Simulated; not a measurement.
This is a single-point calculation with the program on an ordered 8-atom cell of B₄Sb₃As on the zincblende lattice (R3m); the level of theory is HSE06. The cell was relaxed beforehand with r2SCAN.

input.yaml:
```yaml
crystal:
  lattice:
    - [1.8185544018, 1.0499428734, 11.8733022684]
    - [-1.8185544018, 1.0499428734, 11.8733022684]
    - [0.0, -2.0998857469, 11.8733022684]
  atoms:
    - { symbol: As, position: [-0.0010187263, -0.0010187263, -0.0010187263] }
    - { symbol: Sb, position: [0.7480621968, 0.7480621968, 0.7480621968] }
    - { symbol: Sb, position: [0.5002230415, 0.5002230415, 0.5002230415] }
    - { symbol: Sb, position: [0.252355339, 0.252355339, 0.252355339] }
    - { symbol: B, position: [0.6840447153, 0.6840447153, 0.6840447153] }
    - { symbol: B, position: [0.4365733141, 0.4365733141, 0.4365733141] }
    - { symbol: B, position: [0.188754649, 0.188754649, 0.188754649] }
    - { symbol: B, position: [0.9410054704, 0.9410054704, 0.9410054704] }
kpoints:
  mp_grid: { grid: [6, 6, 6] }
  band_path:
    path:
      - [0.0, 0.0, 0.0]
      - [-0.5, -0.5, -0.5]
      - [-0.5, -0.1718797784, -0.8281202216]
      - [-0.1718797784, 0.1718797784, -0.5]
      - [0.0, 0.0, -0.5]
      - [0.0, 0.3359398892, -0.3359398892]
      - [-0.3359398892, 0.0, -0.6640601108]
      - [-0.5, 0.0, -0.5]
      - [0.260417, 0.260417, -0.161458]
    npoints: 1
hamiltonian:
  xc: hse06
scf:
  occupations: { method: fixed }
  n_extra_bands: 6
output:
  forces: true
  stress: true
  eigenvalues: true
```

Run as `dft run input.yaml --threads 4 --pin off --max-ram 6451MiB --backend cpu --events-out ev --progress --plain --runs-dir out`. Wall time 10 min on 4 threads of Arm Neoverse V1 (shared host), load about 0.7 per core; peak host memory 4.3 GiB.

The output, standing remarks left out:
```
scf.n_extra_bands = 6 over 36 filled bands (N_el = 72.0): the run solves 42 bands
Functional definition: HSE06
Crystal: 8 atoms, lattice volume = 136.024 Å³
Basis set: ecut = 420 eV, 2607 PW (Γ), FFT grids on a1−a3, a2−a3, a3
Symmetry: 6 space group operations
Space group: R3m (ITA 160)
k-points: 32 of 216 (time reversal used)
Exchange kernel: α = 0.2500, screened, ω = 0.2079 Å⁻¹, Wigner–Seitz truncation, v(0) = 1046.3780 eV·Å³, q-mesh 6×6×6
preconditioner: auto → none  [insulator: Δε(μ)=1.234 eV  ℏωp=18.0 eV]
hybrid outer 1: dexx = +1.880e-2 eV, tail = 1.21e-4 eV
hybrid outer 2: dexx = +1.452e-6 eV, tail = 3.13e-8 eV, Δε = 1.54e-3 eV, ΔF = 4.16e-3 eV/Å
hybrid SCF converged: 2 outer / 16 inner (+6 warm-up)
Free energy (F): -24945.507425 eV
Fermi energy:    10.381819 eV
--- Per-component energies (eV) ---
  E_band       = -811.559941
  E_kinetic    = 912.022450
  E_local      = -6567.893508
  E_nonlocal   = 469.163631
  E_hartree    = 3163.670350
  E_xc         = -500.798496
  E_vxc        = -418.138910
  E_exx        = -204.397521
  E_paw        = -15818.043131
  E_vpaw       = -1125.258512
  E_ewald      = -6398.496651
  E_core_change = -0.734538
--- Forces (eV/Å), atoms counted from 1 ---
  atom   1  As      0.00000      0.00000      0.03106
  atom   2  Sb      0.00000      0.00000      0.01324
  atom   3  Sb      0.00000      0.00000      0.00493
  atom   4  Sb      0.00000      0.00000      0.00447
  atom   5  B       0.00000      0.00000    -0.00507
  atom   6  B       0.00000      0.00000    -0.00480
  atom   7  B       0.00000      0.00000    -0.00778
  atom   8  B       0.00000      0.00000    -0.03604
--- Stress (GPa, compression-positive) ---
       -1.343619       0.000000       0.000000
        0.000000      -1.343619       0.000000
        0.000000       0.000000      -1.437568
  P = ⅓ Tr σ = -1.3749 GPa (-13.749 kbar)
```

Levels at the listed points, from bands.tsv (eV from the Fermi energy, bands near the gap, counted from 0):
```tsv
# k_distance	band_31	band_32	band_33	band_34	band_35	band_36	band_37	band_38	band_39
# fermi_ev = 10.381819
# [0, 0, 0] at k_distance = 0.000000
# [-0.5, -0.5, -0.5] at k_distance = 0.264593
# [-0.5, -0.1718797784, -0.8281202216] at k_distance = 1.398263
# [-0.1718797784, 0.1718797784, -0.5] at k_distance = 1.577396
# [0, 0, -0.5] at k_distance = 2.171248
# [0, 0.3359398892, -0.3359398892] at k_distance = 2.758307
# [-0.3359398892, 0, -0.6640601108] at k_distance = 2.935390
# [-0.5, 0, -0.5] at k_distance = 3.502225
# [0.260417, 0.260417, -0.161458] at k_distance = 4.461979
# levels_relative_to = fermi_ev
0.000	-0.981	-0.981	-0.204	0.000	0.000	1.582	3.132	3.326	3.543
0.265	-1.486	-0.558	-0.558	-0.297	-0.297	1.615	3.070	3.518	3.656
1.398	-5.504	-3.935	-3.678	-3.333	-3.193	2.665	2.777	3.752	3.978
1.577	-5.504	-3.935	-3.678	-3.333	-3.193	2.665	2.777	3.752	3.978
2.171	-3.740	-3.219	-3.123	-2.457	-2.236	1.512	1.855	2.891	3.051
2.758	-5.431	-3.987	-3.636	-3.392	-3.124	2.515	3.169	3.253	4.310
2.935	-5.431	-3.987	-3.636	-3.392	-3.124	2.515	3.169	3.253	4.310
3.502	-4.183	-3.383	-3.074	-1.961	-1.871	1.277	1.689	2.408	2.662
4.462	-3.498	-3.419	-2.710	-2.637	-1.900	1.239	1.924	2.422	2.947
```
In order the rows are Γ, T, H₂, H₀, L, S₀, S₂, F, (0.260, 0.260, -0.161).

The HSE06 gap is indirect, 1.24 eV (Γ to k = (0.260, 0.260, -0.161)), below the direct gap of 1.58 eV at Γ. Edges are sought over the mesh and the listed points. The mean pressure at these positions is -1.4 GPa, compression counted positive. The stress of a hybrid is loosely converged here. The largest force is 0.04 eV/Å.

Values at 0 K without nuclear motion; spin polarisation is off, and the phase may be a hypothetical one.

No spin-orbit coupling is included; it can move band edges with weight on the heavy atoms by tenths of an eV.
